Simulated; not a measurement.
**Na started on a Si site and a C vacancy, 4.75 Å apart on the ideal sites in zincblende SiC, 63 atoms, charge 0**

All numbers come from an electronic-structure code (PAW, plane waves, no spin–orbit coupling) at the single k point (¼, ¼, ¼) without its symmetry partners. The atoms were relaxed with PBEsol in a fixed cell; other functionals are single points on those atoms unless said otherwise. The valence top and gap of the host come from its small cell on a dense mesh, with the band extrema sought between the mesh points, lined up by the mean potential, PBEsol gap 1.24 eV, r²SCAN gap 1.71 eV.

Relaxed structure:

```
Si Na C
1.0
     8.71371    0.00000    0.00000
     0.00000    8.71371    0.00000
     0.00000    0.00000    8.71371
Si Na C
31 1 31
Direct
  0.99985 0.99943 0.00135
  0.99968 0.99931 0.49994
  0.99890 0.50047 0.00050
  0.00056 0.50103 0.49919
  0.50089 0.99850 0.00052
  0.50145 0.00014 0.49920
  0.50049 0.50007 0.99865
  0.24966 0.24924 0.00072
  0.25934 0.25891 0.48929
  0.25218 0.74845 0.99955
  0.24965 0.74971 0.49944
  0.74887 0.25178 0.99955
  0.75006 0.24930 0.49939
  0.75046 0.75005 0.99979
  0.75125 0.75083 0.50165
  0.25041 0.99895 0.24824
  0.25520 0.99298 0.75704
  0.25024 0.50240 0.24604
  0.24717 0.49641 0.75057
  0.75056 0.99985 0.25012
  0.74874 0.99898 0.75000
  0.75141 0.49982 0.24878
  0.74984 0.50504 0.75100
  0.99934 0.24999 0.24822
  0.99339 0.25477 0.75702
  0.00025 0.75013 0.25013
  0.99938 0.74834 0.75001
  0.50289 0.24987 0.24610
  0.49682 0.24678 0.75054
  0.50030 0.75104 0.24874
  0.50547 0.74943 0.75101
  0.49689 0.49672 0.50374
  0.12501 0.12460 0.12519
  0.12283 0.62552 0.12233
  0.12549 0.62469 0.62529
  0.62592 0.12243 0.12235
  0.62511 0.12508 0.62528
  0.62571 0.62529 0.12461
  0.64405 0.64364 0.64005
  0.37532 0.37490 0.12369
  0.34897 0.34859 0.64384
  0.37557 0.87650 0.12263
  0.37440 0.87687 0.62374
  0.87690 0.37518 0.12263
  0.87729 0.37399 0.62373
  0.87575 0.87533 0.12579
  0.88059 0.88018 0.62632
  0.37564 0.12329 0.37290
  0.37430 0.12242 0.87795
  0.35672 0.64380 0.35542
  0.37525 0.62392 0.87293
  0.87918 0.12493 0.37694
  0.87503 0.12319 0.87507
  0.87652 0.62587 0.37492
  0.87777 0.62459 0.87780
  0.12371 0.37523 0.37290
  0.12283 0.37389 0.87796
  0.12532 0.87879 0.37694
  0.12360 0.87461 0.87507
  0.64408 0.35645 0.35556
  0.62433 0.37483 0.87293
  0.62629 0.87610 0.37492
  0.62500 0.87737 0.87781
```

Chemical potentials μ are those of reference phases of the elements at zero temperature by the same functional (the usual solids, diamond for C, grey Sn, and the molecules H2, N2, O2, F2, Cl2, Br2 and S8).

| functional | E(defect) − E(host) − Σ nμ + q·E_VBM (eV) | monopole (eV) | alignment (eV) | formation energy at E_F = VBM (eV) | moment (μB) | wall time, shared host |
| --- | --- | --- | --- | --- | --- | --- |
| PBEsol | 9.50 | 0.00 | 0.00 | 9.50 | 1.0 | 56 s on 8 threads of Platinum 8259CL (relaxation) |
| r²SCAN | 9.93 | 0.00 | 0.00 | 9.93 | 1.0 | 47 s on 8 threads of Platinum 8259CL |

r²SCAN one-electron levels near the gap (the ten most localised at most), from the host's valence top:

```
level (eV)  spin  filling  atoms sharing it  element of the atom with most weight
     -0.20  down     1.00              22.8                                spread
      0.37    up     1.00              12.1                                     C
      0.42    up     1.00               7.6                                     C
      0.77    up     1.00               5.3                                     C
      0.77  down     1.00               5.8                                     C
      0.86  down     1.00              11.5                                     C
      1.38  down     0.00               6.3                                     C
```

All elements are taken at their own reference at once; growth conditions shift these energies, within the limits that competing phases set.

One k point and a cell of this size can leave errors of several tenths of an eV in such numbers.

Hardware used for the timed runs behind this: 8 threads of Intel Xeon Platinum 8259CL. The machines were shared, and the program was a development build.
